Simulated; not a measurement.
All numbers below come from DFT PBE, scalar-relativistic, plane waves, PAW. Each cell gets a short relaxation within its symmetry: 420 eV, a coarse mesh through Γ, smearing of 0.2 eV, at most 16 steps to 0.08 eV/Å and 0.8 GPa. No spin polarisation. Energies are free energies per atom, good to about 0.1 eV/atom between metallic cells, end volumes are rough, and groups of ends are read at 0.1 Å.

Two trial cells of SrZr5O, not yet relaxed:

A.

```
CELL_PARAMETERS angstrom
4.26502 0.00000 0.00000
0.00000 4.26502 0.00000
0.00000 0.00000 6.87462
ATOMIC_POSITIONS crystal
Sr 0.00000 0.00000 0.00000
Zr 0.50000 0.50000 0.00000
Zr 0.50000 0.00000 0.30001
Zr 0.00000 0.50000 0.30001
Zr 0.50000 0.00000 0.69999
Zr 0.00000 0.50000 0.69999
O 0.00000 0.00000 0.50000
```

B.

```
CELL_PARAMETERS angstrom
4.60000 0.00000 0.00000
0.00000 4.60000 0.00000
0.00000 0.00000 6.80000
ATOMIC_POSITIONS crystal
Sr 0.00000 0.00000 0.00000
Zr 0.50000 0.00000 0.69500
Zr 0.50000 0.00000 0.30500
Zr 0.00000 0.50000 0.69500
Zr 0.00000 0.50000 0.30500
Zr 0.50000 0.50000 0.00000
O 0.00000 0.00000 0.50000
```

Question: Compare their energies before and after the relaxation.

Answer: As given, B is lower by 0.16 eV/atom. Relaxed, both fall into the same structure. A goes from P4/mmm at 17.9 Å³/atom to P4/mmm at 21.8 Å³/atom and gains 0.36 eV/atom. B goes from P4/mmm at 20.6 Å³/atom to P4/mmm at 21.8 Å³/atom and gains 0.19 eV/atom. The closest pair in A goes from Zr–O at 2.54 Å to Zr–O at 2.60 Å. The closest pair in B goes from Zr–Zr at 2.65 Å to Zr–O at 2.60 Å. At the end, in A: Sr has 4 Zr at 3.08 Å and 8 Zr at 3.39 Å; Zr on a site of symmetry 4/mmm has 4 Sr at 3.08 Å and 8 Zr at 3.39 Å; O is surrounded by 8 Zr at 2.60 Å; 1 more site not described. The lowest end among all the guesses of this search lies 0.74 eV/atom under the better of the two.

Timing: of two of the runs behind this (PBE cell relaxation; inputs of 7 atoms), the shorter took 91 s of wall time and the longer 97 s, on one thread of Intel Xeon at 2.5 GHz (Skylake/Cascade Lake). Launch command: `dft run input.yaml --threads 1 --pin off --max-ram 2560MiB --backend cpu --events-out ev --progress --plain --runs-dir out`. The hosts were shared, and the program was a development build.
